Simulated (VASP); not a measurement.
The system is PbS2.

```xyz
3
Lattice="1.9156 1.1060 5.4057 -1.9156 1.1060 5.4057 0.0000 -2.2120 5.4057" Properties=species:S:1:pos:R:3 pbc="T T T"
Pb    0.0000    0.0000   -0.0201
S     0.0000    0.0000    7.0999
S     0.0000    0.0000    3.7315
```

The cell was built by a generator and needn't be a form met in nature.

Base run:

- Program: VASP 6.6.1
- Functional: r2SCAN
- Potentials or basis: VASP PAW PBE potentials, release 64 (Pb_d, S)
- Cutoff: 520 eV
- k mesh: 8 × 8 × 8
- Occupations: fermi-dirac, width 0.02 eV
- Spin: no spin polarisation

Its results: band gap on the k mesh none (metal or under the smearing width); pressure 1.0 GPa; largest force 0.010 eV/Å.

Question: The run is repeated on the same cell with these changes: functional from r2SCAN to PBE; further incar settings from ALGO = Normal; EDIFF = 1e-06; NBANDS = 20 to ALGO = Fast; EDIFF = 1e-07; NBANDS = 20. What comes out?

Answer: Band gap on the k mesh none (metal or under the smearing width); pressure 2.4 GPa; largest force 0.226 eV/Å.

Caveats: the PAW data sets were made with another functional, which shifts forces and pressure a little (some runs).

Wall times with 3 atoms in the input: PBE single point, 3.7 min on one MPI rank of Intel Xeon Platinum 8259CL (Skylake/Cascade Lake); r2SCAN single point, 9.7 min on one MPI rank of AMD EPYC 9R45 (Zen 5). Launch command: `mpirun -np 1 vasp_std > vasp.out`. The times give a sense of scale, and aren't a controlled comparison. The hosts were shared, so the times are rough.
